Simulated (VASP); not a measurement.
# Ni: energy along a vibration (SMASS = -2)

Ni, P4/nmm (no. 129), 2 atoms in the cell. PBE, energy along a line of displacements; PAW potentials Ni (PBE set).

Mode: mode at H; Step along the mode (Å): 0.02.

## Input

INCAR:
```
  GGA = PE
  PREC = Accurate
  ENCUT = 410
  EDIFF = 1E-7
  ALGO = Normal
  LREAL = F
  LASPH = T
  ISMEAR = 1
  SIGMA = 0.15
  ISYM = 0
  LWAVE = F
  LCHARG = F
  IBRION = 0
  SMASS = -2
  POTIM = 1
  NSW = 9
  NELMIN = 4
  KPAR = 2
  ISPIN = 2
  MAGMOM = 1 1
```

KPOINTS:
```
Automatic mesh
0
Gamma
  14 14 14
  0 0 0
```

POSCAR:
```
Ni
1.0
    2.7674309400      0.0000000000      0.0000000000
    0.0000000000      2.7674309400      0.0000000000
    0.0000000000      0.0000000000      2.7674309400
Ni
2
Direct
   -0.0144538385      0.0000000000      0.0000000000
    0.5144538385      0.5000000000      0.5000000000

    0.0100000000   0.0000000000   0.0000000000
   -0.0100000000   0.0000000000   0.0000000000
```

Commands:
```
cat potpaw_PBE.64/Ni/POTCAR > POTCAR
mpirun -np 2 vasp_std > vasp.out
```

## Result

- Harmonic frequency (THz, negative if unstable): 8.16
- Force constant (eV/Å²): 8.00
- Cubic term (eV/Å³): 0.0
- Quartic term (eV/Å⁴): -2

Energy along the mode:

| Displacement (Å) | Energy (meV) |
|---|---|
| -0.080 | 25.551 |
| -0.060 | 14.387 |
| -0.040 | 6.402 |
| -0.020 | 1.602 |
| 0.000 | 0.000 |
| 0.020 | 1.602 |
| 0.040 | 6.402 |
| 0.060 | 14.387 |
| 0.080 | 25.552 |

OSZICAR:
```
N       E                     dE             d eps       ncg     rms          rms(c)
DAV:   1     0.774350551711E+02    0.77435E+02   -0.81565E+03 87875   0.160E+03
DAV:   2    -0.105612584096E+02   -0.87996E+02   -0.83643E+02 82910   0.257E+02
DAV:   3    -0.125689751079E+02   -0.20077E+01   -0.19684E+01 97071   0.543E+01
DAV:   4    -0.125942287266E+02   -0.25254E-01   -0.25247E-01115358   0.478E+00
DAV:   5    -0.125945370869E+02   -0.30836E-03   -0.30836E-03100781   0.442E-01    0.140E+01
DAV:   6    -0.112512793148E+02    0.13433E+01   -0.12229E+01 84352   0.746E+01    0.764E+00
DAV:   7    -0.107486812260E+02    0.50260E+00   -0.21419E+00 85206   0.296E+01    0.286E+00
DAV:   8    -0.107177315958E+02    0.30950E-01   -0.15356E-02130295   0.204E+00    0.134E+00
DAV:   9    -0.107140111154E+02    0.37205E-02   -0.10786E-03119894   0.620E-01    0.378E-01
DAV:  10    -0.107138066721E+02    0.20444E-03   -0.35904E-03114654   0.176E+00    0.387E-01
DAV:  11    -0.107130621352E+02    0.74454E-03   -0.21783E-03106111   0.142E+00    0.455E-02
DAV:  12    -0.107130755934E+02   -0.13458E-04   -0.67274E-05 88917   0.857E-02    0.171E-02
[... left out ...]
      7 T=  4706. E= -.10123948E+02 F= -.10732228E+02 E0= -.10734360E+02  EK= 0.60828E+00 SP= 0.00E+00 SK= 0.00E+00 mag=      1.083
      8 T=  4706. E= -.10115963E+02 F= -.10724242E+02 E0= -.10726281E+02  EK= 0.60828E+00 SP= 0.00E+00 SK= 0.00E+00 mag=      1.084
[... last step whole ...]
       N       E                     dE             d eps       ncg     rms          rms(c)
DAV:   1    -0.107130740594E+02    0.11168E-01   -0.12237E-02156326   0.186E+00    0.152E-03
DAV:   2    -0.107130776882E+02   -0.36288E-05   -0.39545E-05 95851   0.317E-02    0.196E-03
DAV:   3    -0.107130777174E+02   -0.29187E-07   -0.32885E-07 51341   0.102E-02    0.107E-03
DAV:   4    -0.107130777284E+02   -0.11031E-07   -0.40956E-08 45701   0.416E-03
      9 T=  4706. E= -.10104799E+02 F= -.10713078E+02 E0= -.10714996E+02  EK= 0.60828E+00 SP= 0.00E+00 SK= 0.00E+00 mag=      1.085
```

Limits: NELMIN = 4 forces that many electronic steps, so a loose EDIFF looks better here than it is.

VASP 6.6.1 took 1122 s on 2 cores (AMD EPYC 7R43 (Zen 3)), a shared host.
